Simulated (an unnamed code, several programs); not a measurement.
Ga2AsN, ordered on the zincblende lattice (R3m) with 4 atoms a cell, relaxed with PBE in the unnamed code (plane waves, PAW): the symmetry is R3m (No. 160, trigonal); a = 3.631 Å, c = 18.272 Å in the conventional setting, 17.38 Å³ an atom. N is surrounded by 4 Ga at 1.97–2.16 Å; As is surrounded by 4 Ga at 2.37–2.49 Å; Ga is surrounded by 3 N at 2.16 Å and 1 As at 2.49 Å; Ga is surrounded by 1 N at 1.97 Å and 3 As at 2.37 Å. The cell was then scaled with its shape and fractional coordinates held, which makes it stiffer than a relaxed compression. (Calculated; spin-unpolarised; the phase may be known or hypothetical.)

| V (Å³/atom) | E (meV/atom) |
| --- | --- |
| 16.341 | 20.10 |
| 17.384 | 0.00 |
| 17.906 | 4.22 |
| 18.427 | 15.96 |

Problem. Pass a cubic E = c₀ + c₁u + c₂u² + c₃u³, with u = V − 17.514 Å³, through these points.

Solution. c₀ = 0.26, c₁ = +4.127, c₂ = 15.896, c₃ = -1.7383 (meV and Å³).

Problem. Where is the minimum, and what bulk modulus follows?

Solution. dE/du = 0 at u = -0.127, so V₀ = 17.39 Å³. B = V₀ d²E/dV² = 17.39 × (2c₂ + 6c₃u) = 17.39 × 33.118 = 576 meV/Å³, and 1 meV/Å³ is 0.16022 GPa: 92 GPa. A third-order Birch-Murnaghan fit to all five points gives 17.38 Å³ and 91 GPa.

Problem. Predict the energy and the pressure at the withheld volume, 16.863 Å³.

Solution. With u = -0.651: E ≈ 4.79 meV and P = −dE/dV ≈ +3.01 GPa. The run gives 4.73 meV and, from its stress, +2.99 GPa.

Timing: 5 of the runs behind this (PBE single point; inputs of 4 atoms) took 2.4 to 2.6 s of wall time each (median 2.5 s), on 2 threads of Arm Neoverse V2. Launch command: `dft run input.yaml --threads 2 --pin off --max-ram 2764MiB --backend cpu --events-out ev --progress --plain --runs-dir out`. The hosts were shared, and the unnamed code was a development build.
